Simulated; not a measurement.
## Is this BaH2 structure a true minimum?

It was reached by relaxing an invented guess, and it needn't be the stable form of this composition.

Method: DFT PBE, scalar-relativistic, plane waves, PAW. Cutoff 420 eV; k points 6×6×8 on the computed 3-atom cell (Γ-centred); Gaussian smearing, width 0.02 eV; no spin polarisation.

The cell below (3 atoms, space group P-6m2 (No. 187)) is relaxed within its symmetry.

```
CELL_PARAMETERS angstrom
4.19898 0.00000 0.00000
-2.09949 3.63642 0.00000
0.00000 0.00000 3.96738
ATOMIC_POSITIONS crystal
Ba 0.33333 0.66667 0.50000
H 0.66667 0.33333 0.00000
H 0.00000 0.00000 0.50000
```

For the test a repeat of it with 6 atoms (edges 4.20, 4.20, 7.93 Å) was strained at random (σ = 1.5 % a component), the atoms were moved at random (σ = 0.15 Å), and all was relaxed again on a coarse 6×6×2 mesh (in the run’s order of axes) with 0.10 eV smearing, with no symmetry imposed.

Question: Does it come back?

Answer: It doesn't return. The energy falls by 11 meV/atom on that mesh, the volume changes by 7.1 %, and the end has space group Cm (No. 8) at a loose tolerance. Relaxed again on an 8×8×8 mesh with 0.02 eV smearing, the new structure lies 11 meV/atom below the first (mesh in the axes of the run's cell; the cell below is made exact in the group named). Space group Cm (No. 8), monoclinic, a = 8.394 Å, b = 3.815 Å, c = 4.073 Å, β = 90.8°. Ba is surrounded by 3 H at 2.53 Å and 4 H at 2.83 Å; H on its first site is surrounded by 4 Ba at 2.83 Å and 2 H at 2.95–2.98 Å; around H on its second site lie 3 Ba at 2.53 Å and 2 H at 2.95–2.98 Å.

```yaml
crystal:
  lattice:
    - [4.19714, -1.90752, 0.00000]
    - [4.19714, 1.90752, 0.00000]
    - [-0.05574, 0.00000, 4.07238]
  atoms:
    - { symbol: Ba, position: [0.28630, 0.28630, 0.50008] }
    - { symbol: H, position: [0.72769, 0.72769, 0.99861] }
    - { symbol: H, position: [0.98447, 0.98447, 0.50131] }
```

Wall times, where recorded: PBE single point (6 atoms), 2.4 s; PBE cell relaxation (3 runs, 3 to 6 atoms), 9.6 s to 2.2 min each. They ran on one thread of Arm Neoverse V2. Launch command: `dft run input.yaml --threads 1 --pin off --max-ram 2048MiB --backend cpu --events-out ev --progress --plain --runs-dir out`. This isn't a like-for-like benchmark. The hosts were shared, and the program was a development build.
